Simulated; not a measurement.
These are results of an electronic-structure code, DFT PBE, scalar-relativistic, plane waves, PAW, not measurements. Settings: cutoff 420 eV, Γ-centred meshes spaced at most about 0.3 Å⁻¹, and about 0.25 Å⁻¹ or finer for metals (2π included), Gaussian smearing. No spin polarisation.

Temperature and zero-point effects are left out.

Two forms of Mg3B were relaxed alike.

1.

```yaml
crystal:
  lattice:
    - [4.04394, 0.00000, 0.00000]
    - [0.00000, 4.04394, 0.00000]
    - [0.00000, 0.00000, 4.04394]
  atoms:
    - { symbol: Mg, position: [0.00000, 0.50000, 0.50000] }
    - { symbol: Mg, position: [0.50000, 0.00000, 0.50000] }
    - { symbol: Mg, position: [0.50000, 0.50000, 0.00000] }
    - { symbol: B, position: [0.00000, 0.00000, 0.00000] }
```

2.

```yaml
crystal:
  lattice:
    - [0.00000, 3.22351, 3.22351]
    - [3.22351, 0.00000, 3.22351]
    - [3.22351, 3.22351, 0.00000]
  atoms:
    - { symbol: Mg, position: [0.50000, 0.50000, 0.50000] }
    - { symbol: Mg, position: [0.25000, 0.25000, 0.25000] }
    - { symbol: Mg, position: [0.75000, 0.75000, 0.75000] }
    - { symbol: B, position: [0.00000, 0.00000, 0.00000] }
```

Task: Which would you expect to be lower, and how large is the difference?

Result: Cell 1 is lower, by 78 meV/atom. Cell 1 has the Cu3Au (L1_2) type, space group Pm-3m (No. 221), 16.5 Å³/atom and no gap on its mesh; cell 2 has the BiF3 (D0_3) type, space group Fm-3m (No. 225), 16.7 Å³/atom and no gap. Counting Mg atoms around B (those within 1.25 times the shortest such distance or 1.15 times the sum of covalent radii, 1.27 where that leaves under three; a plus sign parts nearer from farther groups; the shortest distance is added where it exceeds 1.18 times the sum of covalent radii), cell 1 has B 12 from 2.9 Å and cell 2 has B 8+6 from 2.8 Å. Even the lower one lies +0.56 eV/atom against the reference forms of the elements (uncorrected), so neither is stable at this level. Both come from invented guesses.

Cells relaxed within their symmetry can be saddle points.
